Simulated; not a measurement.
# What strain does to MgCl2 (CdI2 type)

MgCl2 built on the CdI2 prototype, relaxed with r2SCAN+rVV10. Space group P-3m1 (No. 164), trigonal; a = 3.622 Å, c = 5.829 Å in the conventional setting, 22.08 Å³ an atom. Mg is surrounded by 6 Cl at 2.50 Å; Cl is surrounded by 3 Mg at 2.50 Å.

The axes x, y and z are those of this cell:
```
CELL_PARAMETERS angstrom
3.62230 0.00000 0.00000
-1.81115 3.13701 0.00000
0.00000 0.00000 5.82913
ATOMIC_POSITIONS crystal
Mg 0.00000 0.00000 0.00000
Cl 0.33333 0.66667 0.23475
Cl 0.66667 0.33333 0.76525
```

Unstrained: PBE gives a direct gap of 5.554 eV at Γ. r2SCAN gives a direct gap of 6.408 eV at Γ. The HSE06 gap is direct at Γ: 6.951 eV. Meshes: PBE 12×12×4, r2SCAN 12×12×4, HSE06 6×6×4. Strains are changes of length per length. After each strain the atoms were relaxed again with r2SCAN+rVV10 within the symmetry that the strain leaves, so tilts or polar shifts that break it weren't tested; points keep the names that they have in the unstrained zone. These are computed values for a spin-unpolarised cell that may be hypothetical; none is a measurement.

Changes of the least gap in eV (an overlap counts as a negative gap):
```
                            strain  volume change (%)  space group     PBE  r2SCAN   HSE06
biaxial -4.18 % in x and y, z held               -8.2        P-3m1  +0.541  +0.583  +0.563
          uniaxial -4.15 % along z               -4.2        P-3m1  -0.122  -0.120  -0.124
          uniaxial -0.77 % along x               -0.8         C2/m  +0.049  +0.053  +0.052
```

Biaxial -4.18 % in x and y, z held. HSE06: the gap goes from 6.951 to 7.514 eV (+0.563 eV). Stress change with PBE, compression positive: xx +5.01, yy +5.01, zz +1.27 GPa.

Uniaxial -4.15 % along z, other directions held. HSE06: the gap goes from 6.951 to 6.827 eV (-0.124 eV). Stress change with PBE, compression positive: xx +0.59, yy +0.59, zz +1.50 GPa.

Uniaxial -0.77 % along x, other directions held. HSE06: the gap goes from 6.951 to 7.003 eV (+0.052 eV). Stress change with PBE, compression positive: xx +0.60, yy +0.17, zz +0.09, yz -0.03 GPa.

The meshes of the hybrids are coarse, so their gaps aren't converged to the digits shown.

Wall-clock times with 3 atoms in the input: PBE single point (4 runs), 0.53 to 2 s each; r2SCAN single point (4 runs), 1.1 to 5 s each; HSE06 single point (4 runs), 11 to 36 s each. They ran on 2 to 4 threads (processor not recorded). Launch command of the longest: `dft run input.yaml --threads 2 --pin off --max-ram 2211MiB --backend cpu --events-out ev --progress --plain --runs-dir out`. Each time covers all that its run computed. The program was a development build.
